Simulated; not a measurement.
This trial cell of Mg₃CdSe₂O₂ was written down by chemical analogy (P-4m2, No. 115). Its size is a guess.

Space group P-4m2 (No. 115). a = 3.900 Å, b = 3.900 Å, c = 9.350 Å, α = 90.00°, β = 90.00°, γ = 90.00°
```csv
atom,site,symmetry,x,y,z
Mg,2g,2mm.,0.5000,0.0000,0.1480
Mg,1c,-4m2,0.5000,0.5000,0.5000
Cd,1d,-4m2,0.0000,0.0000,0.5000
Se,2g,2mm.,0.5000,0.0000,0.6600
O,1a,-4m2,0.0000,0.0000,0.0000
O,1b,-4m2,0.5000,0.5000,0.0000
```

Method: DFT PBE, scalar-relativistic, plane waves, PAW. Cutoff 420 eV, Gaussian smearing, Γ-centred meshes. Cell and atoms relax first on a coarse mesh, the cell is then made exact in the group found at 0.06 to 0.08 Å, and last on a converged mesh; the steps can't lower the symmetry of their start. No spin polarisation.

A guess keeps its type if space group and coordination stay and the shape of the cell changes little (axis ratios within about 15 %, angles within 6°); the volume may change.

Question: Does it keep its structure type, or change into something else?

Answer: It doesn't keep its type. The symmetry stays P-4m2 (No. 115). The volume per atom grows by 23.8 %, from 17.8 to 22.0 Å³. The shortest distance goes from 2.39 Å (Mg–O) to 2.07 Å (Mg–O). The ratio c/a of the conventional cell changes by a factor of 1.04. Counting neighbours within 15 % of an atom's shortest distance, the start has Cd 8, Mg 4/8, O 4, Se 4 and the end Cd 8, Mg 4/8, O 4, Se 4. In detail, at the end around Mg on a site of symmetry 2mm lie 4 O at 2.07 Å; Cd has 4 Se at 2.64 Å and 4 Mg at 2.93 Å; Se is surrounded by 2 Cd at 2.64 Å and 2 Mg at 2.64 Å; O on its first site is surrounded by 4 Mg at 2.07 Å; 2 more sites not described.

```
Mg Cd Se O
1.0
     4.13661    0.00000    0.00000
     0.00000    4.13661    0.00000
     0.00000    0.00000   10.28972
Mg Cd Se O
3 1 2 2
Direct
  0.50000 0.00000 0.99639
  0.00000 0.50000 0.00361
  0.50000 0.50000 0.50000
  0.00000 0.00000 0.50000
  0.50000 0.00000 0.65968
  0.00000 0.50000 0.34032
  0.00000 0.00000 0.00000
  0.50000 0.50000 0.00000
```

The last run used an 8×8×4 mesh (in the run's order of axes) for its 8-atom cell and Gaussian smearing of 0.02 eV. No dispersion correction is applied, so the spacing and binding between layers, chains or molecules are poorly described. Symmetry constrained the relaxation, so the result can be a saddle point. Another cell of the same search, in P-4m2, lies 144 meV/atom lower, so this cell isn't the stable form at this level.

In counts of neighbours, a slash parts the counts of unlike sites.

Cost: 3 of the runs behind this (PBE cell relaxation; inputs of 8 atoms) took 68 s to 8.1 min of wall time each, on one thread of Arm Neoverse V1. Launch command: `dft run input.yaml --threads 1 --pin off --max-ram 2560MiB --backend cpu --events-out ev --progress --plain --runs-dir out`. The hosts were shared, and the program was a development build.
